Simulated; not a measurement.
The elements of this relaxed trial crystal are hidden behind letters.

```
lattice vectors (Å)
  -2.5082    2.5082    1.7541
   2.5082   -2.5082    1.7541
   2.5082    2.5082   -1.7541
fractional positions
X 0.0000 0.0000 0.0000
Z 0.1949 0.4194 0.6144
Z 0.8051 0.5806 0.3856
Z 0.4194 0.8051 0.2245
Z 0.5806 0.1949 0.7755
```

Computed with an electronic-structure code, DFT PBE, scalar-relativistic, plane waves, PAW. The final run on the 5-atom cell used 420 eV, a Γ-centred 10×10×10 mesh, 0.10 eV smearing and no spin polarisation.

* Space group: I4/m (No. 87)
* Conventional cell: a = 5.016 Å, c = 3.508 Å
* Volume per atom: 8.83 Å³
* Density: 1.62 g/cm³
* Energy over the elements: +0.15 eV/atom
* Gap on the 10×10×10 mesh of the 5-atom cell: 0 eV (a metal)

Energies are uncorrected and count from the elements' standard states at the same level.

Task: X is an s-block element of period 2 and Z is an s-block element of period 2. Which elements are they?

Result: X = Li, Z = Be, so the formula is LiBe4. Density times volume gives a mean mass of 1.62 × 8.83/1.6605 = 8.6 u per atom, and this set has 8.6 u. Among the elements that the hints allow, only these give it. Li is surrounded by 12 Be at 2.32–2.36 Å; Be has 7 Be at 2.12–2.31 Å, 3 Li at 2.32–2.36 Å and 2 Be at 2.50 Å.

Symmetry constrained the relaxation, so the result can be a saddle point. Another cell of the same search, in R-3m, lies 49 meV/atom lower, so this cell isn't the stable form at this level.

Run times: 3 of the runs behind this (PBE cell relaxation; inputs of 5 atoms) took 8.2 to 24 s of wall time each, on one thread of Arm Neoverse V1. Launch command: `dft run input.yaml --threads 1 --pin off --max-ram 2560MiB --backend cpu --events-out ev --progress --plain --runs-dir out`. The hosts were shared, so the times are rough. The program was a development build.
